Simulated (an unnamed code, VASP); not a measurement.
SiC in VASP and in the unnamed code

```
Si C
1.0
     3.15648    0.00000    0.00000
     0.00000    4.46394    0.00000
     0.00000    0.00000    3.08147
Si C
2 2
Cartesian
  0.0000 0.0041 0.0000
  1.5782 2.2361 1.5407
  1.5782 1.1119 0.0000
  3.1565 3.3439 1.5407
```

The cell was built by a generator and needn't be a form met in nature.

Alike in both runs: functional PBE; k mesh 8 × 6 × 10; occupations gaussian, width 0.02 eV; no spin polarisation.

The unnamed code relaxed the structure, and its values are those at the end. VASP's run is a single point on that final structure, the one shown.

|  | VASP | unnamed code |
| --- | --- | --- |
| version | VASP 6.6.1 | unnamed code |
| potentials or method | VASP PAW PBE potentials, release 64 (Si, C) | scalar-relativistic, plane waves, PAW |
| plane-wave cutoff (eV) | 520 | 420 |
| valence electrons in the cell | 16 | 16 |

```csv
,VASP,unnamed code,unnamed code less VASP
gap on the k mesh at the Fermi level (eV),1.23,1.23,+0.003
least direct gap on the mesh (eV),1.31,1.31,+0.003
pressure (GPa),-6.6,-6.5,+0.02
```

The unnamed code warned: «structure_snapped_to_symmetry».

A k mesh can miss the band edges. PBE gaps usually lie below the measured ones, often by a third to a half.

Run times:

- unnamed code: 11 s of wall time on 4 threads of an AMD EPYC 7R43 (Zen 3), started by `dft run input.yaml --threads 4 --pin off --max-ram 10240MiB --backend cpu --events-out ev --progress --plain --runs-dir out`.

Each run was timed once on a host shared with other jobs, which can slow it. The unnamed code's time covers its whole relaxation, of 5 steps. The unnamed code was a development build. These times show the scale of the cost.
